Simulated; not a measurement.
Theory: DFT PBE, scalar-relativistic, plane waves, PAW, and for the lanthanide a 4f-in-core norm-conserving potential. All cells share a 770 eV cutoff and Γ-centred k meshes spaced about 0.3 Å⁻¹ or finer (0.25 for metals, 2π included). No spin polarisation.

These are static total energies at zero pressure.

Two relaxed structures of Er4Br:

A.

```cif
data_structure
_symmetry_space_group_name_H-M 'Cmmm'
_symmetry_Int_Tables_number 65
_cell_length_a 7.9672
_cell_length_b 10.5834
_cell_length_c 3.5437
_cell_angle_alpha 90.000
_cell_angle_beta 90.000
_cell_angle_gamma 90.000
_cell_volume 298.81
loop_
_atom_site_label
_atom_site_type_symbol
_atom_site_symmetry_multiplicity
_atom_site_Wyckoff_symbol
_atom_site_fract_x
_atom_site_fract_y
_atom_site_fract_z
_atom_site_occupancy
Er1 Er 4 j 0.50000 0.73037 0.50000 1
Er2 Er 4 g 0.20474 0.00000 0.00000 1
Br1 Br 2 c 0.50000 0.00000 0.50000 1
```

B.

```cif
data_structure
_symmetry_space_group_name_H-M 'I4/m'
_symmetry_Int_Tables_number 87
_cell_length_a 7.3786
_cell_length_b 7.3786
_cell_length_c 5.6111
_cell_angle_alpha 90.000
_cell_angle_beta 90.000
_cell_angle_gamma 90.000
_cell_volume 305.49
loop_
_atom_site_label
_atom_site_type_symbol
_atom_site_symmetry_multiplicity
_atom_site_Wyckoff_symbol
_atom_site_fract_x
_atom_site_fract_y
_atom_site_fract_z
_atom_site_occupancy
Er1 Er 8 h 0.16176 0.36164 0.00000 1
Br1 Br 2 a 0.00000 0.00000 0.00000 1
```

Question: Which form is favoured at zero pressure, and by what margin per atom?

Answer: A is lower, by 162 meV/atom. A has space group Cmmm (No. 65), 29.9 Å³/atom and no gap on its mesh; B has space group I4/m (No. 87), 30.5 Å³/atom and no gap. Counting Er atoms around Br (those within 1.25 times the shortest such distance or 1.15 times the sum of covalent radii, 1.27 where that leaves under three), A has Br 6 and B has Br 4. In A, around Er on a site of symmetry m2m lie 1 Br at 2.85 Å, 6 Er at 3.43–3.54 Å and 6 Er at 4.01–4.10 Å; Er on a site of symmetry 2mm has 2 Br at 2.95 Å, 7 Er at 3.26–3.54 Å and 4 Er at 4.10 Å; around Br lie 6 Er at 2.85–2.95 Å and 2 Br at 3.54 Å. In B, Er is surrounded by 1 Br at 2.92 Å, 1 Er at 3.14 Å, 6 Er at 3.50–3.58 Å, 2 Er at 3.81 Å, 2 Br at 3.89 Å and 2 Er at 4.13 Å; Br is surrounded by 4 Er at 2.92 Å. Both come from trial cells of a structure search.

Cells relaxed within their symmetry can be saddle points.

The lanthanide is trivalent by construction, without f bands, f moments or other valences.

Wall time of the runs, where recorded: PBE cell relaxation (2 runs, 5 atoms), 5.5 to 5.8 min each on one thread; PBE phonon run, 16 min on 3 threads. They ran on Intel Xeon Platinum 8259CL (Skylake/Cascade Lake). Launch command of the longest: `dft run input.yaml --threads 3 --pin off --max-ram 8448MiB --backend cpu --events-out ev --progress --plain --runs-dir out`. This isn't a like-for-like benchmark. The hosts were shared, and the program was a development build.
